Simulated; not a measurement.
Input

```yaml
crystal:
  lattice:
    - [-2.2592229202, 2.2592229202, 1.2335357144]
    - [2.2592229202, -2.2592229202, 1.2335357144]
    - [2.2592229202, 2.2592229202, -1.2335357144]
  atoms:
    - { symbol: Cr, position: [0.0, 0.0, 0.0], spin: 1.5 }
    - { symbol: Cr, position: [0.75, 0.25, 0.5], spin: 1.5 }
hamiltonian:
  xc: pbesol
  pseudopotentials:
    kind: paw
    paw:
      Cr: "pseudopotentials/Cr.paw"
basis:
  ecutwfc: 420
  fft_grid_basis: typed
kpoints:
  mp_grid: { grid: [14, 14, 10], shift: [0, 0, 0] }
magnetization:
  spin_polarized: true
scf:
  occupations: { method: fermi_dirac, width: 0.05 }
relax:
  max_steps: 60
  f_tol: 0.01
  cell: {}
```

and its output:

```
Warning: the record states the generating functional pbe (its physics header spells it `PBE`), which answers neither for hamiltonian.xc's functional nor for the pbesol family's — results may be inconsistent (PPs are generated against a specific XC)
Warning: crystal.symmetry: narrowed to the stabiliser of the k-point mesh — unitary ops 16 → 4; excluded 12 operations that carry a point of the 14×14×10 mesh (shift [0, 0, 0]) off the mesh (the run samples exactly the mesh kpoints.mp_grid names, as under crystal.symmetry.detect: false, and its converged state has the mesh's symmetry, not the crystal's; ε∞, the Born charges and the force constants of a linear response (`dielectric:` by the response, `phonons.method: dfpt`) are averaged over those of the crystal's operations that the state keeps within a tolerance, where `mesh_tensors`, `unaveraged_element` or `gamma_mean_max_change_ev_ang2` stands beside them; a row that `dielectric.field_direction` solves alone is averaged likewise, with nothing beside; a Γ-centred mesh of equal divisions is mapped onto itself by every operation and keeps the whole group, as does a half-shifted one under kpoints.further_shifts: images)
Engine: dft, aarch64-unknown-linux-gnu
Pseudopotentials: kind: paw
Pseudopotential: Cr, paw, valence charge 14, recommended cutoff 420 eV (normal) 
Functional definition: PBEsol
  exchange = pbesol_x
  correlation = pbesol_c
Crystal: 2 atoms, lattice volume = 25.184 Å³
Basis set: ecut = 420 eV, 501 PW (Γ), exchange–correlation on 48×48×48 points (8 copies of the dense FFT grid, shifted against one another)
Bands: 20, of which v1, the nominal top of the filled ones, is band 14 counted from 1 (13 counted from 0)
Symmetry: 4 space group operations
k-points: 534 of 1960
Non-local potential: Cr, projectors of the file, l = 0: 3, l = 1: 2, l = 2: 3, l = 3: 1
PAW form: soft (Blöchl's): semilocal exchange-correlation on the pseudo side does not see the compensation charge
PAW frozen core: Cr, regenerated for the run's functional, and the local potential with it (the file was generated under x = pbe(κ = 0.804, μ = 0.2195149727645171), c = pbe(β = 0.06672455060314922))
PAW one-centre angular grid: Cr, 590 points (default); XC on 64 Gauss nodes
Initial density: superposition of atomic densities (chi_scale 0.1, normalization cell)
Starting moments: Σ|m| = 3 μB on 2 of 2 sites
Initial wavefunctions: pseudopotential atomic-orbital guess
Functional: x = pbesol(κ = 0.804, μ = 0.12345679012345678), c = pbesol(β = 0.046)
SCF iter   1: F=—  HF=-6700.165579 eV  |F-HF|=—  |Δ(HF+E_count)|=         —  Δρ=1.41e-1 (↑1.41e-1 ↓6.99e-2)  dr2=8.61e0  dr2_m=4.89e-1  M=1.769 μB ∫|m|=1.769 μB  β_m=0.30  ethr=3.10e-3  ⟨swp⟩=3.5  Hψ=75215  notcnv=0
Mixer restart at iter 1: flushing history
SCF iter   2: F=—  HF=-6697.377286 eV  |F-HF|=—  |Δ(HF+E_count)|=    2.79e0  Δρ=8.12e-2 (↑8.12e-2 ↓3.87e-2)  dr2=2.65e0  dr2_m=2.44e-1  M=1.684 μB ∫|m|=1.686 μB  β_m=0.47  ethr=3.10e-3  ⟨swp⟩=2.4  Hψ=47426  notcnv=0  defer=614
SCF iter   3: F=—  HF=-6696.520483 eV  |F-HF|=—  |Δ(HF+E_count)|=   8.57e-1  Δρ=2.31e-2 (↑2.07e-2 ↓2.31e-2)  dr2=4.48e-2  dr2_m=8.15e-2  M=1.385 μB ∫|m|=1.392 μB  β_m=0.73  ethr=3.10e-3  ⟨swp⟩=2.5  Hψ=41697  notcnv=0  defer=614
SCF iter   4: F=—  HF=-6696.856556 eV  |F-HF|=—  |Δ(HF+E_count)|=         —  Δρ=4.33e-2 (↑4.33e-2 ↓3.70e-2)  dr2=8.69e-3  dr2_m=3.71e-1  M=0.369 μB ∫|m|=0.386 μB  β_m=0.73  ethr=1.60e-4  ⟨swp⟩=2.5  Hψ=49761  notcnv=0  defer=369
Mixer restart at iter 4: flushing history
SCF iter   5: F=—  HF=-6696.823400 eV  |F-HF|=—  |Δ(HF+E_count)|=   3.32e-2  Δρ=2.41e-2 (↑1.42e-2 ↓2.41e-2)  dr2=2.33e-2  dr2_m=8.31e-2  M=0.199 μB ∫|m|=0.210 μB  β_m=0.87  ethr=3.10e-5  ⟨swp⟩=2.2  Hψ=42774  notcnv=0  defer=369
SCF iter   6: F=—  HF=-6696.900458 eV  |F-HF|=—  |Δ(HF+E_count)|=   7.71e-2  Δρ=2.18e-2 (↑2.18e-2 ↓1.47e-2)  dr2=2.39e-1  dr2_m=3.53e-3  M=0.038 μB ∫|m|=0.043 μB  β_m=0.62  ethr=3.10e-5  ⟨swp⟩=3.1  Hψ=51871  notcnv=0  defer=238
...
SCF iter   3: F=—  HF=-6697.991777 eV  |F-HF|=—  |Δ(HF+E_count)|=  3.83e-10  Δρ=3.53e-7 (↑2.52e-7 ↓3.53e-7)  dr2=6.18e-11  dr2_m=2.82e-12  M=-0.000 μB ∫|m|=0.000 μB  β_m=0.60  ethr=1.00e-12  ⟨swp⟩=2.2  Hψ=27385  notcnv=0
SCF iter   4: F=—  HF=-6697.991777 eV  |F-HF|=—  |Δ(HF+E_count)|=  8.90e-10  Δρ=6.74e-8 (↑6.44e-8 ↓6.74e-8)  dr2=1.80e-12  dr2_m=2.25e-13  M=0.000 μB ∫|m|=0.000 μB  β_m=0.68  ethr=1.00e-12  ⟨swp⟩=2.1  Hψ=28203  notcnv=0
SCF iter   5: F=-6697.991777 eV  HF=-6697.991777 eV  |F-HF|=2.73e-12  |Δ(HF+E_count)|=  2.64e-11  Δρ=4.61e-8 (↑4.61e-8 ↓4.08e-8)  dr2=1.14e-12  dr2_m=6.63e-14  M=0.000 μB ∫|m|=0.000 μB  ethr=1.00e-12  ⟨swp⟩=3.0  Hψ=68454  notcnv=0
the starting moments were not kept: the SCF closed with an absolute magnetisation of 1.4e-7 μB, where they sum to 3 μB in size (2 sites). That is at most 0.1 of that sum. Measured as dr2_m measures the in/out step, that magnetisation stands 7.5e-15 eV from none, at or under the dr2_threshold of 2.0e-11 eV: it is no larger than a step whose dr2_m would equal this threshold.
SCF 20 converged in 5 iterations: F = -6697.991777 eV  dr2 = 1.14e-12
relax step  20: F+E_penalty+E_count = -6697.99177724 eV  Δ(F+E_penalty+E_count) = -1.844e-6 eV  max|allowed force component| = 2.889e-5 eV/Å  Δτ_max = 0.0000 Å  P = -0.001 GPa  Ω = 22.695 Å³  stress off target by 3.79e-3 GPa  SCF on the basis re-selected at this cell (its energy is not comparable with the rows above)  (5 SCF iters)
basis re-selected at this cell: Δ(F+E_penalty+E_count) = -1.844e-6 eV, ΔP = -0.000 GPa vs the last step (what re-selecting the basis moved, of the pressure what is left beyond the Pulay correction that the steps carried, after the strain that the cell walked since its last selection, with what the two solves' SCF thresholds leave and, on support functions, any second-order correction that the steps lacked; it is no measure of the basis error at this ecutwfc). This SCF's stress stands 3.79e-3 GPa from its target on what of the cell is left free (relax.cell.stress_tol is 5.00e-2 GPa) and its largest allowed force component is 2.89e-5 eV/Å (relax.f_tol is 1.00e-2 eV/Å): within both
SCF converged after 5 iterations
Magnetization: 0.0000 μB (14.0000 up, 14.0000 down)
Absolute magnetization: 0.0000 μB (∫|ρ↑−ρ↓|, with the PAW one-centre terms)
Spin contamination: 0.0000 ħ² per cell (⟨S²⟩ above its minimum at these occupations)
Per-site moments (μB) at R_I (Å): [(3.939054786000576e-8, 0.9730531335930935), (3.9390547754116136e-8, 0.9730531335930935)]
Free energy (F): -6697.991777 eV
Harris-Foulkes:  -6697.991777 eV  (|F-HF|=2.73e-12)
Internal energy: -6697.979112 eV  (E = F + TS)
E sigma→0 (E₀):  -6697.985445 eV
Entropy (-TS):   -0.012665 eV (-6.333 meV/atom)
Fermi energy:    19.532017 eV
--- Per-component energies (eV) ---
  E_band       = -278.348027
  E_kinetic    = 689.214519
  E_local      = -2338.317129  (includes V_loc(G=0)·N_el)
  E_nonlocal   = 161.279293
  E_hartree    = 1022.980081
  E_xc         = -278.920677
  E_vxc        = -357.436417  (∫ρ·V_xc dr)
  E_paw        = -2334.966017  (= ΣΔE_a)
  E_vpaw       = -479.049228  (= ΣTr[D̂ρ^β])
  E_aug_tail   = 0.000708  (compensation charges beyond the density's cutoff)
  E_ewald      = -3619.569889
  E_core_change = 0.319999  (= ΣΔE_core)
  E_smearing   = -0.012665  (= −TS)
  E_closure    = 0.000000  (closes the sum)
  Σ components = -6697.991777   (vs F -6697.991777, Δ=0.00e0)
--- Forces (eV/Å), atoms counted from 1 ---
  atom   1  Cr     0.00002889    -0.00002889     0.00000000
  atom   2  Cr    -0.00002889     0.00002889    -0.00000000
  max |Σ_I F_I| component: 0.00e0 eV/Å
--- Stress (GPa, compression-positive) ---
       -0.001485       0.002306       0.000228
        0.002306      -0.001485       0.000228
        0.000228       0.000228      -0.001523
  P = ⅓ Tr σ = -0.0015 GPa (-0.015 kbar)
--- Relaxed structure (17 steps of the walk, 17 accepted, 3 SCFs on fresh bases) ---
  F+E_penalty+E_count = -6697.99177724 eV   max|allowed force component| = 2.889e-5 eV/Å   (the final SCF, on the basis selected at the relaxed cell)
  cell:  # Å, volume = 22.6947 Å³
    - [-1.7120161026974676, 1.7118993363650308, 1.1794583408592385]
    - [1.7118993363650308, -1.7120161026974676, 1.1794583408592385]
    - [2.809945647031615, 2.809945647031615, -1.1796721986109595]
  atoms:
    - { symbol: Cr, position: [-3.3788592639410374e-5, 3.3788592639410374e-5, 0.0] }
    - { symbol: Cr, position: [0.7500337885926394, 0.24996621140736058, 0.49999999999999994] }
```

The PBEsol relaxation behind this (2 atoms in its input) needed 4.9 min of wall time on 2 threads of Arm Neoverse V2. The host was shared, so the time is rough. The program was a development build.
